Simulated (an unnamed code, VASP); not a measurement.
## Al27O in VASP and in the unnamed code

```
Al O
1.0
     8.59135    0.00000    0.00000
     4.29567    7.44032    0.00000
     0.00000    0.00000   17.67654
Al O
27 1
Cartesian
  1.4319 0.8267 1.0000
  4.2957 0.8267 1.0000
  7.1595 0.8267 1.0000
  2.8638 3.3068 1.0000
  5.7276 3.3068 1.0000
  8.5913 3.3068 1.0000
  4.2957 5.7869 1.0000
  7.1595 5.7869 1.0000
  10.0232 5.7869 1.0000
  0.0178 1.6708 3.2985
  2.8539 1.6471 3.3100
  5.6887 1.6760 3.3000
  1.4108 4.1459 3.3101
  4.2964 4.1455 3.3100
  7.1492 4.1498 3.3186
  2.8578 6.5897 3.2984
  5.7361 6.6089 3.3209
  8.5722 6.6147 3.3185
  0.0724 -0.0418 5.6634
  2.8590 -0.0009 5.6718
  5.6434 -0.0427 5.6631
  1.4627 2.5072 5.6216
  4.2492 2.5071 5.6241
  7.1544 2.5746 5.6630
  2.8559 4.9200 5.6216
  5.7263 4.9651 5.6718
  8.5792 4.9673 5.6638
  7.1528 0.8308 6.3190
```

Alike in both runs: functional PBEsol; k mesh 2 × 2 × 1; occupations fermi-dirac, width 0.15 eV; no spin polarisation.

The unnamed code relaxed the structure, and its values are those at the end. VASP's run is a single point on that final structure, the one shown.

|  | VASP | unnamed code |
| --- | --- | --- |
| version | VASP 6.6.1 | unnamed code |
| potentials or method | VASP PAW PBE potentials, release 64 (Al, O) | scalar-relativistic, plane waves, PAW |
| plane-wave cutoff (eV) | 520 | 420 |
| valence electrons in the cell | 87 | 87 |

```tsv
	VASP	unnamed code	unnamed code less VASP
rms of the force components (eV/Å)	0.038	0.039	+0.0010
```

With one functional, cell and mesh, what is left measures potentials, basis and numerics. The unnamed code warned: «xc_potential_rough_in_thin_density».

Caveats: the k mesh is coarse (spacing up to 0.42 Å⁻¹), so the values aren't converged; the PAW data sets were made with another functional, which shifts forces and pressure a little (VASP); an odd number of electrons without spin polarisation forces a metal; a magnetic or distorted state may lie lower.

Cost of the runs:

|  | VASP | unnamed code |
| --- | --- | --- |
| wall time | not given | 43 s |
| run on | 1 core | 2 threads |
| processor | Intel Xeon Platinum 8488C (Sapphire Rapids) | Intel Xeon 6975P-C (Granite Rapids) |
| launch command | `mpirun -np 1 vasp_std > vasp.out` | `dft run input.yaml --threads 2 --pin off --max-ram 5120MiB --backend cpu --events-out ev --progress --plain --runs-dir out` |

Each run was timed once on a host shared with other jobs, which can slow it. The unnamed code's time covers its whole relaxation, of 8 steps. The unnamed code was a development build.
